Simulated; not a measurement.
A 5-atom cell of BaZrO₃ built on tetragonal BaTiO3 (relaxed group Pm-3m): a field-response calculation (clamped ions) in a PAW code (r2SCAN). Cell and atoms come from a relaxation with r2SCAN.

input.yaml:
```yaml
crystal:
  lattice:
    - [4.2053390482, 0.0, 0.0]
    - [0.0, 4.2053390482, 0.0]
    - [0.0, 0.0, 4.2053800592]
  atoms:
    - { symbol: Ba, position: [0.5, 0.5, 0.5720279748] }
    - { symbol: Zr, position: [0.0, 0.0, 0.0719925218] }
    - { symbol: O, position: [0.0, 0.5, 0.0719943115] }
    - { symbol: O, position: [0.5, 0.0, 0.0719943115] }
    - { symbol: O, position: [0.0, 0.0, 0.5719878704] }
kpoints:
  mp_grid: { grid: [6, 6, 6] }
hamiltonian:
  xc: r2scan
scf:
  occupations: { method: fixed }
dielectric: {}
```

**Question.** What wall time did it need on 1 × NVIDIA H100 80GB HBM3 with 2 threads of AMD EPYC 7R13 Processor (Zen 3), with other jobs on the host, and what peak of host memory did it reach?

**Answer.** About 68 s, with a peak of 2.2 GiB.

Output, abridged:
```
Functional definition: r2SCAN
  parameter k0 = 0.174
  parameter k1 = 0.065
  parameter a1 = 4.9479
  exchange = r2scan_x(k0 = k0, k1 = k1, a1 = a1)
  correlation = r2scan_c
Crystal: 5 atoms, lattice volume = 74.372 Å³
Basis set: ecut = 500 eV, 1863 PW (Γ)
Bands: 25, of which v1, the nominal top of the filled ones, is band 20 counted from 1 (19 counted from 0)
Symmetry: 8 space group operations
k-points: 80 of 216 (irreducible under 2 space group operations, time reversal used)
Free energy (F): -11875.423704 eV
Fermi energy:    9.391715 eV
--- Per-component energies (eV) ---
  E_band       = -125.965139
  E_kinetic    = 1035.241328
  E_local      = -1951.600453
  E_nonlocal   = 272.169691
  E_hartree    = 692.478995
  E_xc         = -538.160755
  E_vxc        = -682.769399
  E_paw        = -8700.564367
  E_vpaw       = -224.270714
  E_vtau       = 40.303454
  E_ewald      = -2684.801013
  E_core_change = -0.190148
--- Dielectric response (ions clamped): 3 representative field directions + reference, inside a basis on a mesh of 216 k-points ---
  ε∞ (high-frequency dielectric tensor):
        4.482285     0.000000     0.000000
        0.000000     4.482285     0.000000
        0.000000     0.000000     4.482303
  Born effective charges Z* (e; rows j = field, columns β = displacement):
    site 0:
         2.70948    0.00000    0.00000
         0.00000    2.70948    0.00000
         0.00000    0.00000    2.70928
    site 1:
         6.00993    0.00000    0.00000
         0.00000    6.00993    0.00000
         0.00000    0.00000    6.00996
    site 2:
        -1.99700    0.00000    0.00000
         0.00000   -4.72549    0.00000
         0.00000    0.00000   -1.99701
    site 3:
        -4.72549    0.00000    0.00000
         0.00000   -1.99700    0.00000
         0.00000    0.00000   -1.99701
    site 4:
        -1.99693    0.00000    0.00000
         0.00000   -1.99693    0.00000
         0.00000    0.00000   -4.72523
  ε∞ is read to err by 1.5e-2, Z* by 3.1e-2 e
```

ε∞: 4.48 in all directions. Born charges, averaged over directions: Ba +2.71, Zr +6.01, O -2.91 e. The program notes that the ground state's band table doesn't vouch for all the bands that the response reads.

The values are computed, spin-unpolarised, and not measurements.
